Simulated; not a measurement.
Elements on the sites of an ideal fcc lattice, at a guessed lattice constant:

```yaml
crystal:
  lattice:
    - [-3.56084, 3.56084, -3.56084]
    - [3.56084, 3.56084, 3.56084]
    - [3.56084, -3.56084, -3.56084]
  atoms:
    - { symbol: Fe, position: [0.00000, 0.25000, 0.75000] }
    - { symbol: Fe, position: [0.50000, 0.75000, 0.75000] }
    - { symbol: Fe, position: [0.00000, 0.50000, 0.50000] }
    - { symbol: Fe, position: [0.50000, 0.25000, 0.25000] }
    - { symbol: Fe, position: [0.00000, 0.00000, 0.00000] }
    - { symbol: Fe, position: [0.00000, 0.75000, 0.25000] }
    - { symbol: Fe, position: [0.75000, 0.25000, 0.00000] }
    - { symbol: Fe, position: [0.25000, 0.75000, 0.00000] }
    - { symbol: Ni, position: [0.25000, 0.00000, 0.75000] }
    - { symbol: Ni, position: [0.75000, 0.50000, 0.75000] }
    - { symbol: Ni, position: [0.25000, 0.25000, 0.50000] }
    - { symbol: Ni, position: [0.75000, 0.00000, 0.25000] }
    - { symbol: Ni, position: [0.75000, 0.75000, 0.50000] }
    - { symbol: Ni, position: [0.25000, 0.50000, 0.25000] }
    - { symbol: Cu, position: [0.50000, 0.00000, 0.50000] }
    - { symbol: Cu, position: [0.50000, 0.50000, 0.00000] }
```

Cell and atoms were relaxed without symmetry on coarser meshes and computed once more. All numbers below come from DFT r2SCAN, scalar-relativistic, plane waves, PAW.

Plane waves to 500 eV, a k mesh through Γ of 5×6×6 on the computed 16-atom cell and Gaussian smearing (0.10 eV); collinear spin from starting moments 3.34 3.34 3.29 3.34 3.29 3.34 3.2 3.2 0.85 0.85 0.89 0.85 0.89 0.85 0 0 μB.

The relaxation ran on 3×3×3 k points with a smearing of 0.1 eV, from sites shaken by 0.02 Å.

Problem. What does the relaxation give?

Solution. A volume of 11.37 Å³/atom and no gap on the mesh. It lies 0.01 eV/atom below the elements' standard states (static lattices, no corrections for gases). The atoms leave their sites by 0.03 Å (root mean square) and 0.05 Å at most, and the cell stretches by up to 2.6 % at fixed volume. One magnetic start was tried.

```xyz
16
Lattice="-3.4864 3.5596 -3.6618 3.4889 3.5629 3.6626 3.4874 -3.5605 -3.6636" Properties=species:S:1:pos:R:3 pbc="T T T"
Fe    3.4618   -1.7692   -1.8411
Fe    3.4623    1.7859   -1.8427
Fe    3.5006    0.0088   -0.0113
Fe    0.0484    1.7911   -1.8441
Fe    0.0109    0.0078   -0.0113
Fe    3.5345    1.7886    1.8198
Fe    1.7531    0.0074   -5.4585
Fe    1.7565    3.5686    1.7726
Ni    1.7544   -1.7702   -3.6712
Ni    1.7578    1.7849   -3.6720
Ni    1.7532    0.0077   -1.8603
Ni   -1.7309    1.7828   -3.6736
Ni    1.7592    3.5691   -1.8252
Ni    1.7559    1.7917   -0.0139
Cu    0.0122    0.0060   -3.6731
Cu    0.0124    3.5678   -0.0119
```

The final mesh leaves forces up to 0.06 eV/Å and stresses up to 0.8 GPa: the relaxation ran on a coarser mesh, so the cell's shape, its bonds and its energy belong partly to that mesh.

The state reached may not be the lowest one. Only parallel moments were tried here.

Cost: 2 runs of about 40 core-minutes in all (earlier runs that led there not counted), on Intel Xeon 6975P-C (Granite Rapids) (shared hosts).